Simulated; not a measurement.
# Ir, dhcp: geometry optimisation

Method: DFT, revPBE, plane waves (420 eV) with PAW, scalar-relativistic. The PAW files were generated under PBE, with cores re-solved for the functional.

k-point mesh 13×13×4, Fermi-Dirac smearing 0.1 eV, no spin polarisation. Cell and atoms relax.

Starting structure:

```yaml
crystal:
  lattice:
    - [2.7148619862, 0.0, 0.0]
    - [-1.3574309931, 2.3511394478, 0.0]
    - [0.0, 0.0, 8.8667392469]
  atoms:
    - { symbol: Ir, position: [0.0, 0.0, 0.0] }
    - { symbol: Ir, position: [0.0, 0.0, 0.5] }
    - { symbol: Ir, position: [0.3333333333, 0.6666666667, 0.25] }
    - { symbol: Ir, position: [0.6666666667, 0.3333333333, 0.75] }
hamiltonian:
  xc: revpbe
  pseudopotentials:
    kind: paw
    paw:
      Ir: "pseudopotentials/Ir.paw"
basis:
  ecutwfc: 420
  fft_grid_basis: typed
kpoints:
  mp_grid: { grid: [13, 13, 4], shift: [0, 0, 0] }
magnetization:
  spin_polarized: false
scf:
  occupations: { method: fermi_dirac, width: 0.1 }
relax:
  max_steps: 60
  f_tol: 0.01
  cell: {}
```

**Question.** What cell does the relaxation end in?

**Answer.** P6_3/mmc with a = 2.747 Å, c = 8.975 Å (c/a = 3.267); 14.67 Å³ per atom against 14.15 at the start (3.7 %).

**Question.** How much energy does the relaxation gain?

**Answer.** 20.4 meV per atom.

Run time: the revPBE relaxation behind this (4 atoms in its input) took 37 s of wall time on 2 threads (processor not recorded). The program was a development build.
